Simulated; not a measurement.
# Phonon dispersion of NaHg$_{2}$

All numbers below come from an electronic-structure code, DFT PBE, scalar-relativistic, plane waves, PAW. Plane waves to 420 eV; Γ-centred k mesh 8×8×12; Gaussian smearing of 0.10 eV. No spin polarisation. Phonons by linear response, acoustic sum rule imposed.

Equilibrium structure at this level:
```yaml
crystal:
  lattice:
    - [4.48174, -2.58903, 0.15416]
    - [4.48174, 2.58903, 0.15416]
    - [-0.11568, 0.00000, 3.35327]
  atoms:
    - { symbol: Na, position: [0.00000, 0.00000, 0.50000] }
    - { symbol: Hg, position: [0.33333, 0.33333, 0.99996] }
    - { symbol: Hg, position: [0.66667, 0.66667, 0.00004] }
```

The cell was found from a structure generator's guess, not taken from experiment. In a metal, frequencies and elastic constants depend on the k mesh and the smearing, soft modes and shear constants most. Some empty bands missed the eigensolver's threshold. Spin–orbit coupling is left out, which matters for heavy elements. The q mesh is coarse, so values between its points are rough.

Force constants from linear response on a 2×2×2 q mesh.

Q: Is the structure dynamically stable on this mesh?

A: Yes, on this mesh: no mode is imaginary.

Q: Give the frequencies (cm⁻¹; i marks imaginary ones) at the irreducible q points, in fractions of the reciprocal vectors.

A:
```tsv
q	star	frequencies
0.000 0.000 0.000	1	0 0 0 22 84 84 88 107 107
0.000 0.000 -0.500	1	23 23 32 48 80 80 97 97 164
0.000 -0.500 0.000	2	20 21 23 48 69 74 87 109 118
0.000 -0.500 -0.500	2	23 31 39 55 70 83 96 101 168
-0.500 -0.500 0.000	1	20 21 23 48 69 74 87 109 118
-0.500 -0.500 -0.500	1	23 31 39 55 70 83 96 101 168
```

The PBE phonon run behind this took 12 min of wall time on 3 threads of Intel Xeon Platinum 8259CL (Skylake/Cascade Lake), with a peak memory of 2.1 GiB. Command: `dft run input.yaml --threads 3 --pin off --max-ram 7680MiB --backend cpu --events-out ev --progress --plain --runs-dir out`. The host was shared with other jobs. The program was a development build.
